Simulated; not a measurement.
# ZrS₂ (CdI2-type structure)

The computed numbers are results of PBE, scalar-relativistic (no spin polarisation) in a plane-wave PAW code at 420 eV, Γ-centred 10×10×6 mesh, 0.05 eV Gaussian smearing; PAW files: the program's generated set soft_2.

```cif
data_structure
_symmetry_space_group_name_H-M 'P 1'
_symmetry_Int_Tables_number 1
_cell_length_a 3.6852
_cell_length_b 3.6852
_cell_length_c 6.7578
_cell_angle_alpha 90.000
_cell_angle_beta 90.000
_cell_angle_gamma 120.000
_cell_volume 79.48
loop_
_atom_site_label
_atom_site_type_symbol
_atom_site_fract_x
_atom_site_fract_y
_atom_site_fract_z
_atom_site_occupancy
Zr1 Zr 0.00000 0.00000 0.00000 1
S1 S 0.33333 0.66667 0.21432 1
S2 S 0.66667 0.33333 0.78568 1
```

The compound is reported in the structure type of the start.

Q: Which orbitals make up the states within about 0.6 eV of each band edge?

A: Valence edge: S 3p 95 %. Conduction edge: Zr 4d 75 %, S 3p 21 %. Shares are among the projected shells; the gap is 1.14 eV.

Density of states (tetrahedra, averaged over 0.3 eV; states/eV per cell of 3 atoms; energy in eV from the Fermi level):

| E (eV) | DOS |
| --- | --- |
| -4.90 | 0.00 |
| -4.60 | 1.04 |
| -4.30 | 1.69 |
| -4.00 | 2.90 |
| -3.70 | 4.33 |
| -3.40 | 3.48 |
| -3.10 | 3.46 |
| -2.80 | 5.36 |
| -2.50 | 4.44 |
| -2.20 | 1.60 |
| -1.90 | 2.42 |
| -1.60 | 4.27 |
| -1.30 | 2.21 |
| -1.00 | 2.15 |
| -0.70 | 0.65 |
| -0.40 | 0.00 |
| -0.10 | 0.00 |
| 0.20 | 0.00 |
| 0.50 | 0.06 |
| 0.80 | 1.33 |
| 1.10 | 2.25 |
| 1.40 | 2.47 |
| 1.70 | 1.66 |
| 2.00 | 1.29 |
| 2.30 | 2.26 |
| 2.60 | 3.67 |
| 2.90 | 4.96 |
| 3.20 | 0.06 |
| 3.50 | 0.00 |
| 3.80 | 0.30 |
| 4.10 | 2.60 |
| 4.40 | 3.88 |
| 4.70 | 2.33 |
| 5.00 | 1.32 |
| 5.30 | 2.03 |
| 5.60 | 1.05 |
| 5.90 | 0.57 |

Formal charges Zr⁴⁺, S²⁻ balance and leave closed shells on every ion, so a band insulator is expected, and the gap is 1.14 eV.

The lowest excitation takes an electron from S back to Zr, as in polar semiconductors.

Semilocal functionals underestimate band gaps, commonly by a third or more. The structure is built of weakly bound layers, and this functional has no dispersion term, so their spacing and all that hangs on it (volume, the soft elastic constants, low modes, dielectric constants) are poorly given.

Timing: a run of the PBE single point behind this (3 atoms in its input) needed 20 s of wall time on 2 threads of Arm Neoverse V2, with a peak memory of 0.48 GiB. The command was `dft run input.yaml --threads 2 --pin off --max-ram 2662MiB --backend cpu --events-out ev --progress --plain --runs-dir out`. The host was shared with other jobs. The program was a development build.
